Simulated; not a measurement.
## Polymorphs of Ge2Bi2S

Theory: DFT PBE, scalar-relativistic, plane waves, PAW. All cells share a 420 eV cutoff and Γ-centred k meshes spaced at most about 0.3 Å⁻¹ (about 0.25 or finer for metals, 2π included). No spin polarisation.

The zero of energy is the elements' standard structures at the same level; no fitted shifts are applied.

These are static total energies at zero pressure. Only the structures computed here compete, so a lower one can exist. These runs have no spin–orbit coupling, which can matter for Bi. The reference form of S is held partly by dispersion forces, which this level lacks.

Invented guesses were relaxed alike, and ends that match in structure were merged. ΔE counts from the first row. Coordination counts Bi or Ge atoms around S (for each partner element, those within 1.25 times its shortest distance or 1.15 times the sum of covalent radii, where it is the nearest in units of that sum or under 1.3; the shortest distance is added where it exceeds 1.18 times the sum of covalent radii). The ends were matched against large subsets of the Crystallography Open Database and the Materials Project, so a missing match doesn't prove that a structure is unreported.

```tsv
#	reached from	type and space group	atoms	Å³/atom	coordination	ΔE (meV/atom)	gap on mesh (eV)	in databases
1	a cell proposed by chemical analogy	Cmc2_1 (No. 36)	10	31.6	S 2	0	0.00	no match
2	a cell proposed by chemical analogy	Imm2 (No. 44)	5	32.5	S 2	11	0.00	no match
3	random cell	P-3m1 (No. 164)	5	25.2	S 6 from 3.0 Å	89	0.00	no match
4	random cell	Pmmm (No. 47)	5	26.9	S 4	120	0.00	no match
5	GdCo2B2 type (I4/mmm)	I4/mmm (No. 139)	5	24.5	S 8 from 3.2 Å	153	0.00	no match
6	random cell	P-3m1 (No. 164)	5	32.8	S 2	167	0.00	no match
7	Ba2ZnN2 type (I4/mmm)	I4/mmm (No. 139)	5	25.1	S 2	222	0.00	no match
8	random cell	P4/mmm (No. 123)	5	31.8	S 2	783	0.00	no match
9	random cell	P4/mmm (No. 123)	5	43.6	S 6	869	0.00	no match
```

The lowest: Space group Cmc2_1 (No. 36), orthorhombic, a = 12.102 Å, b = 7.374 Å, c = 7.092 Å. Around Ge lie 1 S at 2.31 Å and 3 Bi at 2.80–2.85 Å; Bi has 3 Ge at 2.80–2.85 Å; S has 2 Ge at 2.31 Å. Its energy over the elements is +0.01 eV/atom. The formation energy is too near zero to say whether this cell lies below the elements. An observed structure of this formula, if there is one, may be missing.

```
Ge Bi S
1.0
     6.05080   -3.68698    0.00000
     6.05080    3.68698    0.00000
     0.00000    0.00000    7.09200
Ge Bi S
4 4 2
Direct
  0.29915 0.00463 0.21785
  0.99537 0.70085 0.21785
  0.70085 0.99537 0.71785
  0.00463 0.29915 0.71785
  0.92047 0.35460 0.32785
  0.64540 0.07953 0.32785
  0.07953 0.64540 0.82785
  0.35460 0.92047 0.82785
  0.29082 0.70918 0.34551
  0.70918 0.29082 0.84550
```

The second: Space group Imm2 (No. 44), orthorhombic, a = 4.346 Å, b = 12.071 Å, c = 6.198 Å. Around Ge lie 1 S at 2.29 Å and 3 Bi at 2.81–2.83 Å; Bi has 3 Ge at 2.81–2.83 Å and 1 Bi at 3.34 Å; S is surrounded by 2 Ge at 2.29 Å. Counting Bi or Ge atoms around S, the first and the second both have S 2. Cells relaxed within their symmetry can be saddle points.

```cif
data_structure
_symmetry_space_group_name_H-M 'Imm2'
_symmetry_Int_Tables_number 44
_cell_length_a 4.3458
_cell_length_b 12.0715
_cell_length_c 6.1982
_cell_angle_alpha 90.000
_cell_angle_beta 90.000
_cell_angle_gamma 90.000
_cell_volume 325.16
loop_
_atom_site_label
_atom_site_type_symbol
_atom_site_symmetry_multiplicity
_atom_site_Wyckoff_symbol
_atom_site_fract_x
_atom_site_fract_y
_atom_site_fract_z
_atom_site_occupancy
Ge1 Ge 4 d 0.50000 0.15404 0.52138 1
Bi1 Bi 4 d 0.50000 0.36167 0.73478 1
S1 S 2 b 0.50000 0.00000 0.73769 1
```

Some structure types and database cells were kept out of the candidates from the start, so a known form may be missing.
